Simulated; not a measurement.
# Computed properties of CGeClCl (chair-type functionalised monolayer)

All numbers come from an electronic-structure code. These are computed values for a non-magnetic cell that may be hypothetical; none is a measurement.

The cell is CGeClCl as a chair-type functionalised monolayer; cell and atoms were relaxed with r2SCAN. In-plane lattice: a = 3.371 Å, b = 3.371 Å, γ = 120.0°; thickness between the outer nuclei 4.53 Å. Around C lie 1 Cl at 1.81 Å and 3 Ge at 2.03 Å; around Ge lie 3 C at 2.03 Å and 1 Cl at 2.13 Å; around Cl lie 1 C at 1.81 Å; around Cl lie 1 Ge at 2.13 Å.

Relaxed lattice by functional, symmetry kept:
```csv
functional,k mesh,a (Å),thickness (Å)
PBE,12×12×1,3.409,4.57
r2SCAN,12×12×1,3.371,4.53
PBEsol,12×12×1,3.356,4.53
LDA,12×12×1,3.313,4.51
HSE06,6×6×1,3.366,4.52
```

Gaps on the r2SCAN cell, each the least over its mesh and the special points:
```tsv
level	k mesh	gap (eV)	kind	edges	least direct gap (eV)	rough cost
LDA	12×12×1	1.62	direct	Γ	1.62	17 core-seconds
PBE	12×12×1	1.74	direct	Γ	1.74	23 core-seconds
PBE+SOC	12×12×1	1.70	direct	Γ	1.70	110 core-seconds
r2SCAN	12×12×1	2.05	direct	Γ	2.05	40 core-seconds
r2SCANh	6×6×1	2.73	direct	Γ	2.73	9 core-minutes
HSE06	6×6×1	2.90	direct	Γ	2.90	5 core-minutes
HSE06+SOC	6×6×1	2.85	direct	Γ	2.85	30 core-minutes
PBE0	6×6×1	3.61	direct	Γ	3.61	5 core-minutes
r2SCAN0	6×6×1	3.78	direct	Γ	3.78	12 core-minutes
```
PBE: smearing of 0.02 eV; the others have fixed occupations.
Wave cutoffs: 420 eV, 500 eV (r2SCAN, r2SCANh, r2SCAN0).
Costs come from shared machines and give only the order; PBE's includes the band path. The runs had 4 threads of Arm Neoverse V2, with other jobs on the host.

The HSE06 gap is direct at Γ: 2.90 eV. Spin-orbit coupling changes the PBE gap by -0.041 eV, to 1.70 eV. Spin-orbit coupling changes the HSE06 gap by -0.044 eV, to 2.85 eV.

r2SCAN covers 26 % of the step from PBE to HSE06, while HSE06 needs about 8 times r2SCAN's rough cost (on a coarser mesh). For gaps to 0.1 eV, spin-orbit coupling (up to 0.04 eV here) can be left out. All these functionals give a gap of the same kind, direct.

Only the levels marked +SOC include spin-orbit coupling.

For some runs the program warns that the potential is rough where the density is thin, which bears on empty states near the vacuum.
